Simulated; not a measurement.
input.yaml

```yaml
crystal:
  lattice:
    - [2.8911702134, 0.0, 0.0]
    - [-1.4455851067, 2.5038268515, 0.0]
    - [0.0, 0.0, 10.7380866141]
  atoms:
    - { symbol: Nb, position: [0.0, 1.0, 0.0] }
    - { symbol: Nb, position: [0.0, 1.0, 0.5] }
    - { symbol: Nb, position: [0.3333333333, 0.6666666667, 0.25] }
    - { symbol: Nb, position: [0.6666666667, 0.3333333333, 0.75] }
hamiltonian:
  xc: blyp
  pseudopotentials:
    kind: paw
    paw:
      Nb: "pseudopotentials/Nb.paw"
basis:
  ecutwfc: 420
  fft_grid_basis: typed
kpoints:
  mp_grid: { grid: [16, 16, 4], shift: [0, 0, 0] }
magnetization:
  spin_polarized: false
scf:
  occupations: { method: fermi_dirac, width: 0.1 }
```

Output

```
Engine: dft, aarch64-unknown-linux-gnu
Pseudopotentials: kind: paw
Pseudopotential: Nb, paw, valence charge 13, recommended cutoff 420 eV (normal) 
Functional definition: BLYP
  parameter beta = 0.0042
  parameter a = 0.04918
  parameter b = 0.132
  parameter c = 0.2533
  parameter d = 0.349
  exchange = b88_x(beta = beta)
  correlation = lyp_c(a = a, b = b, c = c, d = d)
Crystal: 4 atoms, lattice volume = 77.733 Å³
Basis set: ecut = 420 eV, 1523 PW (Γ), exchange–correlation on 40×40×144 points (8 copies of the dense FFT grid, shifted against one another)
Bands: 32, of which v1, the nominal top of the filled ones, is band 26 counted from 1 (25 counted from 0)
Symmetry: 24 space group operations
Space group: P63/mmc (ITA 194), of the structure as read, at distance tolerance 4.3e-5 Å
k-points: 90 of 1024
Non-local potential: Nb, projectors of the file, l = 0: 3, l = 1: 2, l = 2: 2, l = 3: 1
PAW form: soft (Blöchl's): semilocal exchange-correlation on the pseudo side does not see the compensation charge
PAW frozen core: Nb, regenerated for the run's functional, and the local potential with it (the file was generated under x = pbe(κ = 0.804, μ = 0.2195149727645171), c = pbe(β = 0.06672455060314922))
PAW one-centre angular grid: Nb, 590 points (default); XC on 64 Gauss nodes
Initial density: superposition of atomic densities (neutral atoms: chi_scale 0, normalization atom), corrected by the library's trained network
Initial wavefunctions: pseudopotential atomic-orbital guess
Functional: x = b88, c = lyp
SCF iter   1: F=—  HF=-18259.535637 eV  |F-HF|=—  |Δ(HF+E_count)|=         —  Δρ=1.05e-2  dr2=1.22e-1  ethr=1.77e-3  ⟨swp⟩=5.5  Hψ=24320  notcnv=0  defer=23
automatic band count: the SCF goes on with 38 bands, as 32 were too few: the levels above may hold too much charge
SCF iter   2: F=—  HF=-18259.512513 eV  |F-HF|=—  |Δ(HF+E_count)|=   2.31e-2  Δρ=5.99e-3  dr2=3.90e-2  ethr=2.34e-4  ⟨swp⟩=1.0  Hψ=4144  notcnv=0  defer=35
SCF iter   3: F=—  HF=-18259.503617 eV  |F-HF|=—  |Δ(HF+E_count)|=   8.90e-3  Δρ=1.16e-3  dr2=1.05e-3  ethr=7.51e-5  ⟨swp⟩=3.0  Hψ=5853  notcnv=0  defer=36
SCF iter   4: F=—  HF=-18259.503739 eV  |F-HF|=—  |Δ(HF+E_count)|=   1.22e-4  Δρ=1.99e-4  dr2=2.60e-5  ethr=2.02e-6  ⟨swp⟩=2.0  Hψ=4130  notcnv=0  defer=36
SCF iter   5: F=—  HF=-18259.503772 eV  |F-HF|=—  |Δ(HF+E_count)|=   3.31e-5  Δρ=5.13e-5  dr2=1.63e-6  ethr=5.00e-8  ⟨swp⟩=2.4  Hψ=5852  notcnv=0  defer=52
SCF iter   6: F=-18259.503773 eV  HF=-18259.503773 eV  |F-HF|=5.08e-8  |Δ(HF+E_count)|=   5.46e-7  Δρ=9.75e-6  dr2=5.44e-8  ethr=1.92e-10  ⟨swp⟩=1.0  Hψ=10111  notcnv=0
SCF 1 converged in 6 iterations: F = -18259.503773 eV  dr2 = 5.44e-8
SCF converged after 6 iterations
Free energy (F): -18259.503773 eV
Harris-Foulkes:  -18259.503773 eV  (|F-HF|=5.08e-8)
Internal energy: -18259.315218 eV  (E = F + TS)
E sigma→0 (E₀):  -18259.409495 eV
Entropy (-TS):   -0.188555 eV (-47.139 meV/atom)
Fermi energy:    17.111734 eV
--- Per-component energies (eV) ---
  E_band       = -322.832056
  E_kinetic    = 1576.612161
  E_local      = -2995.888058  (includes V_loc(G=0)·N_el)
  E_nonlocal   = 482.161591
  E_hartree    = 938.515813
  E_xc         = -687.936834
  E_vxc        = -832.692857  (∫ρ·V_xc dr)
  E_paw        = -12358.348281  (= ΣΔE_a)
  E_vpaw       = -430.059352  (= ΣTr[D̂ρ^β])
  E_aug_tail   = 0.000032  (compensation charges beyond the density's cutoff)
  E_ewald      = -5214.778855
  E_core_change = 0.347214  (= ΣΔE_core)
  E_smearing   = -0.188555  (= −TS)
  E_closure    = -0.000000  (closes the sum)
  Σ components = -18259.503773   (vs F -18259.503773, Δ=0.00e0)
```

Run time: the run behind this (4 atoms in its input) took 7.2 s of wall time on 2 threads of Arm Neoverse V1. The host was shared, so the time is rough. The program was a development build.
